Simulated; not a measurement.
Trial structures of IrW3: starts and ends

These are results of an electronic-structure code, DFT PBE, scalar-relativistic, plane waves, PAW, not measurements. Settings: cutoff 420 eV, Γ-centred meshes spaced at most about 0.3 Å⁻¹, and about 0.25 Å⁻¹ or finer for metals (2π included), Gaussian smearing. No spin polarisation in the final relaxations.

Each guess was relaxed in cell and atoms at zero pressure, within the symmetry of its start. Temperature and zero-point effects are left out. Coordination counts all near atoms (those within 1.25 times the shortest distance at each site; a plus sign parts nearer from farther groups; a slash parts the counts of unlike sites).

| guess | made from | start group | V start (Å³/atom) | end group | V end (Å³/atom) | coordination at the end | gap on mesh (eV) | E over the lowest end (meV/atom) |
| --- | --- | --- | --- | --- | --- | --- | --- | --- |
| 1 | EuPd3 type | Pm-3m | 15.9 | Pm-3m (Cu3Au (L1_2)) | 15.7 | Ir 12, W 12 | 0 | 0 |
| 2 | In3Pb type | Fm-3m | 17.4 | Fm-3m (BiF3 (D0_3)) | 15.9 | Ir 8+6, W 8+6 | 0 | 183 |
| 3 | random cell | P4/mmm | 17.1 | P4/mmm | 15.9 | Ir 14, W 14/8+6 | 0 | 119 |
| 4 | Zn3Ag type | P-6m2 | 15.4 | ? | ? | ? | ? | ? |

Guess 4 as it starts:

```
CELL_PARAMETERS angstrom
2.87360 0.00000 0.00000
-1.43680 2.48861 0.00000
0.00000 0.00000 8.63835
ATOMIC_POSITIONS crystal
Ir 0.66667 0.33333 0.00000
W 0.66667 0.33333 0.50000
W 0.33333 0.66667 0.25680
W 0.33333 0.66667 0.74320
```

Question: Fill in the missing row: what does this guess relax into, and where does it rank?

Answer: It ends in Ir and W ordered on hcp sites, space group P-6m2 (No. 187), with a = 2.791 Å, c = 9.398 Å, 15.8 Å³/atom and no gap; its coordination is Ir 12, W 12. It lies 101 meV/atom over the lowest end, above guess 1 and below guess 3. Counting all near atoms, this end and the lowest (guess 1) both have Ir 12, W 12.

```
Ir W
1.0
     2.79073    0.00000    0.00000
    -1.39537    2.41684    0.00000
     0.00000    0.00000    9.39837
Ir W
1 3
Cartesian
  1.3954 0.8056 0.0000
  1.3954 0.8056 4.6992
  0.0000 1.6112 2.2423
  0.0000 1.6112 7.1561
```

Energies over the elements count from the elements' standard structures at the same level, with no fitted energy shifts.

Question: Is the lowest end bound against the elements?

Answer: No: its formation energy is +0.04 eV/atom. The separate elements lie lower, so it is unstable against them.

Spin–orbit coupling, which can matter for Ir and W, is left out. Cells relaxed within their symmetry can be saddle points. A lower structure may well exist outside this small set. Some structure types and database cells were kept out of the candidates from the start, so a known form may be missing.

Cost: 4 of the runs behind this (PBE cell relaxation; inputs of 4 atoms) took 40 s to 4.7 min of wall time each, on one thread of Intel Xeon at 2.5 GHz (Skylake/Cascade Lake). Launch command: `dft run input.yaml --threads 1 --pin off --max-ram 2560MiB --backend cpu --events-out ev --progress --plain --runs-dir out`. The hosts were shared, and the program was a development build.
